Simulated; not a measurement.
# Calculated coordination and ¹⁸¹Ta quadrupole coupling for Ta5Si3 under strain

Cell: an entry of the Crystallography Open Database (COD), relaxed with PBE at fixed cell and then changed (z compressed by 1 %, ions relaxed).

```
Ta Si
1.0
    -3.25850    3.25850    5.87713
     3.25850   -3.25850    5.87713
     3.25850    3.25850   -5.87713
Ta Si
10 6
Direct
  0.81498 0.31498 0.82926
  0.31498 0.48571 0.50000
  0.48571 0.98571 0.17074
  0.98571 0.81498 0.50000
  0.68502 0.51429 0.50000
  0.18502 0.68502 0.17074
  0.01429 0.18502 0.50000
  0.51429 0.01429 0.82926
  0.00000 0.00000 0.00000
  0.50000 0.50000 0.00000
  0.25000 0.25000 0.00000
  0.75000 0.75000 0.00000
  0.86988 0.36988 0.23977
  0.36988 0.13012 0.50000
  0.13012 0.63012 0.76023
  0.63012 0.86988 0.50000
```

Atom numbers follow the list; atoms alike are taken as one site, whose name carries the number of the first.

Method: Kohn–Sham DFT, PBE, plane waves and PAW, scalar-relativistic, 420 eV cutoff, Γ-centred 8×8×8 k-points, Fermi–Dirac smearing 0.05 eV.

Q(¹⁸¹Ta) = 3170 mb.

Problem. Order the Ta environments from the weakest to the strongest quadrupole coupling.
A. Ta9: 6 Si at 2.56–2.94 Å, 8 Ta at 3.01 Å
B. Ta1: 5 Si at 2.59–2.70 Å, 6 Ta at 2.82–3.18 Å; also 5 Ta at 3.44–3.53 Å

Solution. B (765 MHz, η = 0.76), A (852 MHz, η = 0.00).

An axis of threefold or higher order runs through Ta9, so V_zz lies along it and η is zero.

With no gap above 0.1 eV, as in a metal, the gradients converge slowly in k; expect changes of a tenth or more on a denser mesh. Without spin–orbit coupling the gradients at and beside Ta can be off by some per cent, at some sites by more. With these PAW files V_zz is typically within 2 to 3 % of all-electron values, but misses above 10 % occur on Ta. At this changed cell the PBE pressure is 6 GPa.

Time and hardware: the run behind this (16 atoms in its input) took 30 s of wall time on 4 threads of Intel Xeon Platinum 8488C (Sapphire Rapids), with a peak memory of 1.7 GiB. The command was `dft run input.yaml --threads 4 --pin off --max-ram 8192MiB --backend cpu --events-out ev --progress --plain --runs-dir out`. The host was shared, and the program was a development build.
